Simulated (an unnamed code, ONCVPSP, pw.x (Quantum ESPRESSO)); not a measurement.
What a changed setting does to a pw.x run (sc Tc)

Potential: optimised norm-conserving Vanderbilt (ONCV), ONCVPSP 4.0.1.1 (patched build), PBEsol; core [Kr], reference 4d5 5s2; waves: 5s: rc 2.35 bohr, ncon 5, nbas 8, qcut 2.9 1/bohr, 2 projectors, debl 3.1 Ha; p scattering state at 0.28 Ha: rc 2.50 bohr, ncon 3, nbas 7, qcut 3.2 1/bohr, 2 projectors, debl 1.8 Ha; 4d: rc 2.45 bohr, ncon 3, nbas 8, qcut 5.3 1/bohr, 1 projector; local part: polynomial inside 1.75 bohr (lpopt 5, dvloc0 0 Ha); core correction: Teter function, fcfact 2, rcfact 1. In the p channel the program set the typed energies aside and used 0.050, 1.850 Ha.

The reference run (k-mesh 13³, cutoffs 70/280 Ry, Fermi–Dirac 0.01 Ry, mixing_beta 0.4, conv_thr 1e-9, no spin) gives -2.85 GPa at 15.726 Å³/atom, where all-electron LAPW gives -0.20 GPa. This run, with its own iteration cap, changes mixing_beta to 1.8, a wrong or extreme entry chosen on purpose.

```
&control
  calculation='scf', prefix='x', pseudo_dir='./', outdir='./tmp', tstress=.true., disk_io='none'
/
&system
  ibrav=0, nat=1, ntyp=1, ecutwfc=70, ecutrho=280, nbnd=11,
  occupations='smearing', smearing='fd', degauss=0.01
/
&electrons
  conv_thr=1e-09, mixing_beta=1.8, electron_maxstep=70
/
ATOMIC_SPECIES
Tc 1.0 Tc.UPF
CELL_PARAMETERS angstrom
  2.50537510 0.00000000 0.00000000
  0.00000000 2.50537510 0.00000000
  0.00000000 0.00000000 2.50537510
ATOMIC_POSITIONS crystal
Tc 0.0000 0.0000 0.0000
K_POINTS automatic
13 13 13 0 0 0
```

```bash
pw.x < Tc.scf.in > Tc.scf.out
```

How does the run end?

It converges in 6 iterations; the free energy moves by +0.0 meV/atom and the pressure by -0.01 GPa. The result is that of the reference run.

```
Message from routine setup:
     using ibrav=0 with symmetry is DISCOURAGED, use correct ibrav instead
     lattice parameter (alat)  =       4.7345  a.u.
     unit-cell volume          =     106.1243 (a.u.)^3
     number of electrons       =         7.00
     number of Kohn-Sham states=           11
     kinetic-energy cutoff     =      70.0000  Ry
     charge density cutoff     =     280.0000  Ry
     scf convergence threshold =      1.0E-09
     Exchange-correlation= PBESOL
     number of k points=    84  Fermi-Dirac smearing, width (Ry)=  0.0100
     iteration #  1     ecut=    70.00 Ry     beta= 1.80
     negative rho (up, down):  1.769E-04 0.000E+00
     total energy              =     -23.86777515 Ry
     estimated scf accuracy    <       0.00993203 Ry
     iteration #  2     ecut=    70.00 Ry     beta= 1.80
     total energy              =     -23.86498599 Ry
     estimated scf accuracy    <       0.01180046 Ry
     iteration #  3     ecut=    70.00 Ry     beta= 1.80
     total energy              =     -23.86620541 Ry
     estimated scf accuracy    <       0.00126890 Ry
     iteration #  4     ecut=    70.00 Ry     beta= 1.80
     total energy              =     -23.86641524 Ry
     estimated scf accuracy    <       0.00000141 Ry
     iteration #  5     ecut=    70.00 Ry     beta= 1.80
     total energy              =     -23.86641843 Ry
     estimated scf accuracy    <          7.2E-09 Ry
     iteration #  6     ecut=    70.00 Ry     beta= 1.80
     the Fermi energy is    14.3782 ev
!    total energy              =     -23.86641844 Ry
     estimated scf accuracy    <          1.5E-10 Ry
     smearing contrib. (-TS)   =      -0.00549511 Ry
     The total energy is F=E-TS. E is the sum of the following terms:
     one-electron contribution =      10.56191488 Ry
     hartree contribution      =       1.22800018 Ry
     xc contribution           =      -6.28588415 Ry
     ewald contribution        =     -29.36495424 Ry
     convergence has been achieved in   6 iterations
          total   stress  (Ry/bohr**3)                   (kbar)     P=      -28.64
     Message from routine punch:
     Nothing written, as per user request (disk_io='none')
```

The run took about 7.1 s on one core of a shared host (Neoverse-V1, 32 threads, 247 GiB, load 18).

The version of Quantum ESPRESSO was 7.5.
